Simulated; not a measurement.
## Polymorphs of Hf₂AlN₃

These are results of an electronic-structure code, DFT PBE, scalar-relativistic, plane waves, PAW, not measurements. All cells share a 420 eV cutoff and Γ-centred k meshes spaced at most about 0.3 Å⁻¹ (about 0.25 or finer for metals, 2π included). No spin polarisation.

Energies over the elements count from the elements' standard structures at the same level (N₂ as a molecule), with no fitted energy shifts.

These are static total energies at zero pressure. Only the structures computed here compete, so a lower one can exist. These runs have no spin–orbit coupling, which can matter for Hf.

Invented guesses were relaxed alike, and ends that match in structure were merged. ΔE counts from the first row. Coordination counts N atoms around Al and Hf (those within 1.25 times the shortest such distance or 1.15 times the sum of covalent radii; a plus sign parts nearer from farther groups). The ends were matched against large subsets of the Crystallography Open Database and the Materials Project, so a missing match doesn't prove that a structure is unreported.

```json
{"#": "1", "reached from": "Hf and Al ordered on rock salt sites", "type and space group": "P-3m1 (No. 164)", "atoms": "6", "Å³/atom": "10.8", "coordination": "Hf 6, Al 6", "ΔE (meV/atom)": "0", "gap on mesh (eV)": "0.00", "in databases": "no match"}
{"#": "2", "reached from": "Hf and Al ordered on rock salt sites", "type and space group": "I4/mmm (No. 139)", "atoms": "6", "Å³/atom": "10.9", "coordination": "Hf 6, Al 2+4", "ΔE (meV/atom)": "17", "gap on mesh (eV)": "0.00", "in databases": "no match"}
{"#": "3", "reached from": "Hf/Al ordered on a cell of HfN", "type and space group": "P6_3/mmc (No. 194)", "atoms": "12", "Å³/atom": "11.0", "coordination": "Hf 6, Al 6", "ΔE (meV/atom)": "163", "gap on mesh (eV)": "0.00", "in databases": "no match"}
```

The lowest: Space group P-3m1 (No. 164), trigonal, a = 3.109 Å, c = 7.741 Å. Around Hf lie 6 N at 2.21–2.31 Å, 9 Hf at 3.11–3.15 Å and 3 Al at 3.14 Å; Al has 6 N at 2.12 Å, 6 Al at 3.11 Å and 6 Hf at 3.14 Å; N on a site of symmetry 3m is surrounded by 3 Al at 2.12 Å and 3 Hf at 2.31 Å; N on a site of symmetry -3m is surrounded by 6 Hf at 2.21 Å. Its energy over the elements is −1.38 eV/atom. It lies below the elements, which doesn't yet make it stable against other compounds or structures. An observed structure of this formula, if there is one, may be missing.

Space group P-3m1 (No. 164). a = 3.109 Å, b = 3.109 Å, c = 7.741 Å, α = 90.00°, β = 90.00°, γ = 120.00°
```tsv
atom	site	symmetry	x	y	z
Hf	2d	3m.	0.3333	0.6667	0.6668
Al	1a	-3m.	0.0000	0.0000	0.0000
N	2d	3m.	0.6667	0.3333	0.8550
N	1b	-3m.	0.0000	0.0000	0.5000
```

The second: Space group I4/mmm (No. 139), tetragonal, a = 3.132 Å, c = 13.340 Å. Around Hf lie 5 N at 2.22–2.23 Å, 1 N at 2.42 Å, 8 Hf at 3.12–3.13 Å and 4 Al at 3.15 Å; Al has 2 N at 2.02 Å, 4 N at 2.21 Å, 4 Al at 3.13 Å and 8 Hf at 3.15 Å; N on a site of symmetry 4mm is surrounded by 1 Al at 2.02 Å, 4 Hf at 2.22 Å and 1 Hf at 2.42 Å; around N on a site of symmetry 4/mmm lie 4 Al at 2.21 Å and 2 Hf at 2.23 Å. Counting N atoms around Al and Hf, the first has Hf 6, Al 6 and the second has Hf 6, Al 2+4. Cells relaxed within their symmetry can be saddle points.

```
Hf Al N
1.0
    -1.56592    1.56592    6.67010
     1.56592   -1.56592    6.67010
     1.56592    1.56592   -6.67010
Hf Al N
2 1 3
Direct
  0.33259 0.33259 0.00000
  0.66741 0.66741 0.00000
  0.00000 0.00000 0.00000
  0.84873 0.84873 0.00000
  0.15127 0.15127 0.00000
  0.50000 0.50000 0.00000
```

Some candidate types were left out of the draw beforehand, so a known form may be missing.
